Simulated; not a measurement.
**CsZnN2: from a trial structure to a relaxed crystal**

Level of theory: DFT PBE, scalar-relativistic, plane waves, PAW. Cutoff 420 eV, Γ-centred k mesh, Gaussian smearing, collinear spin, first started from parallel moments.

CsZnN2 was placed on the sites of a reported NaLi2N cell (P6/mmm, No. 191), with Cs in place of Na, Zn in place of N, N in place of Li, at a guessed volume.

```
Cs Zn N
1.0
     4.05799    0.00000    0.00000
    -2.02899    3.51432    0.00000
     0.00000    0.00000    5.11418
Cs Zn N
1 1 2
Direct
  0.00000 0.00000 0.50000
  0.00000 0.00000 0.00000
  0.33333 0.66667 0.00000
  0.66667 0.33333 0.00000
```

Steps on the 12×12×10 mesh (4 atoms). 9 of 12 steps are shown, and the free energy counts from the last. Trial steps that were taken back and renewals of the plane-wave basis can be among the rows.

```
step  ΔF (meV/atom) V (Å³/atom) P (GPa)
   1          273.3        18.23    -0.22
   2          124.8        18.30    -0.99
   3           27.8        17.68     1.55
   4           13.6        17.99     1.13
   5           12.7        18.41    -0.13
   7            1.7        18.37     0.61
   8            0.6        18.62     0.16
  10            0.0        18.70     0.01
  12            0.0        18.71     0.00
```

A final relaxation ran on a 12×12×10 mesh. The relaxed crystal, P6/mmm (No. 191):

```
Cs Zn N
1.0
     3.80481    0.00000    0.00000
    -1.90241    3.29506    0.00000
     0.00000    0.00000    5.97095
Cs Zn N
1 1 2
Direct
  0.00000 0.00000 0.50000
  0.00000 0.00000 0.00000
  0.33333 0.66667 0.00000
  0.66667 0.33333 0.00000
```

```
Volume per atom          : 18.71 Å³
Density                  : 5.02 g/cm³
Energy over the elements : 1.48 eV/atom
Gap on the 12×12×10 mesh : 0 eV (a metal)
Net moment per atom      : 0.00 μB
Largest site moment      : 0.00 μB
```

The zero of energy is the elements' standard structures at the same level (N₂ as a molecule); no fitted shifts are applied.

The final run used a 12×12×10 mesh on its 4-atom cell and 0.10 eV smearing. For metals, differences of a few meV/atom aren't resolved.

A structure relaxed within its symmetry needn't be a true minimum.

Cost: 2 runs of about 7 core-minutes in all, on Arm Neoverse V1 (shared hosts).